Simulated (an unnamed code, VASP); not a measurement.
## One calculation of GaN, two programs

```
CELL_PARAMETERS angstrom
3.20666 0.00000 0.00000
-1.60333 2.77705 0.00000
0.00000 0.00000 28.00000
ATOMIC_POSITIONS crystal
Ga 0.33333 0.66667 0.50000
N 0.66667 0.33333 0.50000
```

The cell was built by a generator and needn't be a form met in nature.

Alike in both runs: functional PBE; dispersion D3(BJ); k mesh 9 × 9 × 1; occupations gaussian, width 0.1 eV; no spin polarisation.

The unnamed code relaxed the structure, and its values are those at the end. VASP's run is a single point on that final structure, the one shown.

```csv
,VASP,unnamed code
version,VASP 6.6.1,unnamed code
potentials or method,"VASP PAW PBE potentials, release 64 (Ga_d, N)","scalar-relativistic, plane waves, PAW"
plane-wave cutoff (eV),520,420
valence electrons in the cell,18,18
```

VASP gave:

| Item | Value |
| --- | --- |
| gap on the k mesh at the Fermi level (eV) | 2.19 |
| least direct gap on the mesh (eV) | 2.48 |

**Question.** Which values does the unnamed code return?

**Answer.** gap on the k mesh at the Fermi level (eV): 2.18; least direct gap on the mesh (eV): 2.47.
